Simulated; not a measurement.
# NaYbSe2: the cost of one run

Program: an electronic-structure code. Level of theory: DFT PBE, scalar-relativistic, plane waves, PAW. These are calculated values, not measurements.

3 further runs of the same task are left out: 3 that didn't finish. Runs told in other sessions of the task aren't counted.

### 1 The starting structure

The structure is trigonal, space group R-3m (No. 166). The conventional cell has a = 4.134 Å, b = 4.134 Å, c = 20.872 Å, α = 90.00°, β = 90.00°, γ = 120.00°. Around Na (site symmetry -3m) lie 6 Se at 3.04 Å. Yb (site symmetry -3m) is surrounded by 6 Se at 2.87 Å. Around Se (site symmetry 3m) lie 3 Yb at 2.87 Å and 3 Na at 3.04 Å.

Structure file:

```
Na Yb Se
1.0
     2.06709    1.19344    6.95737
    -2.06709    1.19344    6.95737
     0.00000   -2.38687    6.95737
Na Yb Se
1 1 2
Cartesian
  0.0000 0.0000 10.4361
  0.0000 0.0000 0.0000
  0.0000 0.0000 5.3679
  0.0000 0.0000 15.5042
```

This cell comes from an earlier session at PBE: 25.745 Å³/atom at -0.03 GPa, on a 10×10×10 mesh.

Volume factors to run: 0.980, 1.020, 0.960, 1.040, 1.070, 1.100, 0.945.

### 2 At 0.980 of the relaxed volume

Contents of input.yaml:

```yaml
crystal:
  lattice:
    - [2.0532186002, 1.1854263115, 6.9106730098]
    - [-2.0532186002, 1.1854263115, 6.9106730098]
    - [0.0, -2.3708526231, 6.9106730098]
  atoms:
    - { symbol: Na, position: [0.5, 0.5, 0.5] }
    - { symbol: Yb, position: [0.0, 0.0, 0.0], spin: 0.42 }
    - { symbol: Se, position: [0.2571797331, 0.2571797331, 0.2571797331] }
    - { symbol: Se, position: [0.7428202669, 0.7428202669, 0.7428202669] }
basis:
  ecutwfc: 420
  ecutrho_ratio: 4
kpoints:
  mp_grid: { grid: [10, 10, 10] }
hamiltonian:
  xc: pbe
scf:
  occupations: { method: gaussian, width: 0.05 }
output:
  forces: true
  stress: true
  eigenvalues: true
  populations: true
magnetization:
  spin_polarized: true
relax:
  f_tol: 0.01
  max_steps: 40
  cell: { stress_tol: 0.1, fix: [volume] }
```

Command:

```sh
$ dft run input.yaml --threads 4 --pin off --max-ram 7168MiB --backend cpu --events-out ev --progress --plain --runs-dir out
```

Q: Estimate wall time and peak memory on 4 threads of AMD EPYC 9R45 (Zen 5), shared host.

About 27 s, with a peak of 1 GiB.
